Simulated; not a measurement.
Computed with an electronic-structure code, DFT PBE, scalar-relativistic, plane waves, PAW. All cells share a 420 eV cutoff and Γ-centred k meshes spaced about 0.3 Å⁻¹ or finer (0.25 for metals, 2π included). No spin polarisation.

These are static total energies at zero pressure.

Compare these two cells of AlAs5, each relaxed at this level.

A.

```cif
data_structure
_symmetry_space_group_name_H-M 'P-6m2'
_symmetry_Int_Tables_number 187
_cell_length_a 4.3699
_cell_length_b 4.3699
_cell_length_c 8.8551
_cell_angle_alpha 90.000
_cell_angle_beta 90.000
_cell_angle_gamma 120.000
_cell_volume 146.44
loop_
_atom_site_label
_atom_site_type_symbol
_atom_site_symmetry_multiplicity
_atom_site_Wyckoff_symbol
_atom_site_fract_x
_atom_site_fract_y
_atom_site_fract_z
_atom_site_occupancy
Al1 Al 1 a 0.00000 0.00000 0.00000 1
As1 As 2 h 0.33333 0.66667 0.36098 1
As2 As 2 g 0.00000 0.00000 0.70257 1
As3 As 1 e 0.66667 0.33333 0.00000 1
```

B.

```cif
data_structure
_symmetry_space_group_name_H-M 'P-3m1'
_symmetry_Int_Tables_number 164
_cell_length_a 3.9904
_cell_length_b 3.9904
_cell_length_c 10.1073
_cell_angle_alpha 90.000
_cell_angle_beta 90.000
_cell_angle_gamma 120.000
_cell_volume 139.38
loop_
_atom_site_label
_atom_site_type_symbol
_atom_site_symmetry_multiplicity
_atom_site_Wyckoff_symbol
_atom_site_fract_x
_atom_site_fract_y
_atom_site_fract_z
_atom_site_occupancy
Al1 Al 1 b 0.00000 0.00000 0.50000 1
As1 As 2 d 0.33333 0.66667 0.62451 1
As2 As 2 d 0.33333 0.66667 0.86056 1
As3 As 1 a 0.00000 0.00000 0.00000 1
```

Task: Which form is favoured at zero pressure, and by what margin per atom?

Result: A is lower, by 18 meV/atom. A has space group P-6m2 (No. 187), 24.4 Å³/atom and no gap on its mesh; B has space group P-3m1 (No. 164), 23.2 Å³/atom and no gap. Counting As atoms around Al (those within 1.25 times the shortest such distance or 1.15 times the sum of covalent radii), A has Al 5 and B has Al 6. A holds As–As nets (shortest 2.46 Å); B holds As–As pairs (shortest 2.39 Å). The lower one is the more open, so pressure narrows the difference. Even the lower one lies +0.09 eV/atom against the reference forms of the elements (uncorrected), so neither is stable at this level. In A, around Al lie 5 As at 2.52–2.63 Å; As on a site of symmetry 3m has 4 As at 2.46–2.58 Å; around As on a second site of symmetry 3m lie 3 As at 2.58 Å and 1 Al at 2.63 Å; 1 more site not described. In B, Al is surrounded by 6 As at 2.63 Å; As on a site of symmetry 3m has 1 As at 2.39 Å and 3 Al at 2.63 Å; around As on a second site of symmetry 3m lie 1 As at 2.39 Å and 3 As at 2.70 Å; 1 more site not described. Both come from trial cells of a structure search, whose lowest cell (P-3m1, 24.0 Å³/atom) lies 170 meV/atom below the lower of the two.

The k mesh leaves some 4 meV/atom of noise in the energy of each metallic cell. Cells relaxed within their symmetry can be saddle points. Some candidate types were left out of the draw beforehand, so a known form may be missing.

The 18 meV/atom preference for A decides only between two unfavourable structures, since the search found a cell 170 meV/atom lower. Arsenic normally makes three bonds and keeps a lone pair. Both cells exceed this: in A, some As atoms have four As neighbours, while in B the As atom at the origin sits among six at 2.70 Å, too long for full single bonds. With so many contacts, the valence electrons probably spill into As–As antibonding states, which would fit both the missing gaps and the positive energies against the elements. B's short 2.39 Å pairs and sixfold Al evidently don't make up for its weaker As–As contacts, although the total energies can't separate these contributions. Aluminium is also far from the tetrahedral surroundings it has in semiconducting zinc-blende AlAs. Even the lowest cell, which would lie below the elements, may still decompose into AlAs and arsenic, a reaction not tested here.

Timing: 3 of the runs behind this (PBE cell relaxation; inputs of 6 to 12 atoms) needed 94 s to 3.7 min of wall time each, on 1 to 4 threads of AMD EPYC 7R43 (Zen 3). Launch command of the longest: `dft run input.yaml --threads 1 --pin off --max-ram 2560MiB --backend cpu --events-out ev --progress --plain --runs-dir out`. The hosts were shared, so the times are rough. The program was a development build.
